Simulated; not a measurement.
# Calculated ⁷³Ge nuclear quadrupole resonance for Ge2Pt under strain

Cell: a COD entry, relaxed with PBE at fixed cell and then changed (z compressed by 3 %, ions relaxed).

```
CELL_PARAMETERS angstrom
5.77900 0.00000 0.00000
0.00000 6.19700 0.00000
0.00000 0.00000 2.82658
ATOMIC_POSITIONS crystal
Ge 0.16219 0.62881 0.00000
Ge 0.83781 0.37119 0.00000
Ge 0.33781 0.12881 0.50000
Ge 0.66219 0.87119 0.50000
Pt 0.00000 0.00000 0.00000
Pt 0.50000 0.50000 0.50000
```

Atom numbers follow the list; atoms alike are taken as one site, whose name carries the number of the first.

All values are calculated (DFT, PBE, plane waves and PAW, scalar-relativistic, 420 eV cutoff, Γ-centred 8×8×16 k-points, Fermi–Dirac smearing 0.05 eV), not measured.

⁷³Ge: I = 9/2, Q = -196.0 mb (year-2017 value). Static lattice, zero field.

Question: The simulated lines lie at 3.57, 4.06, 5.53, 7.57, 7.64 MHz. What are |C_Q|, η and |V_zz| at Ge?

Answer: For I = 9/2 and η = 0 the lines are |C_Q|/24 times 1, 2, 3 and 4; η shifts the lowest up most. At large η the states mix, and weaker lines appear at sums of the main ones; lines under 5 % of the strongest are left out. Here |C_Q| = 46.2 MHz, η = 0.46 and |V_zz| = 9.75 × 10²¹ V/m². The calculation gives V_zz positive; the lines don't show the sign. The site has 3 Ge at 2.46–2.83 Å, 3 Pt at 2.48–2.54 Å.

With no gap above 0.1 eV, as in a metal, the gradients converge slowly in k; expect changes of a tenth or more on a denser mesh. Without spin–orbit coupling the gradients at and beside Pt can be off by some per cent, at some sites by more. At this changed cell the PBE pressure is 10 GPa.

The relaxation (3 steps) took 52 s of wall time (52 s of CPU time) and 1.3 GiB at its peak, on 1 thread of AMD EPYC 9R45 (Zen 5) (x86_64; 16 cores open to the job, memory cap 3.0 GiB, no GPU), a shared host with a load of 0.2 a core.
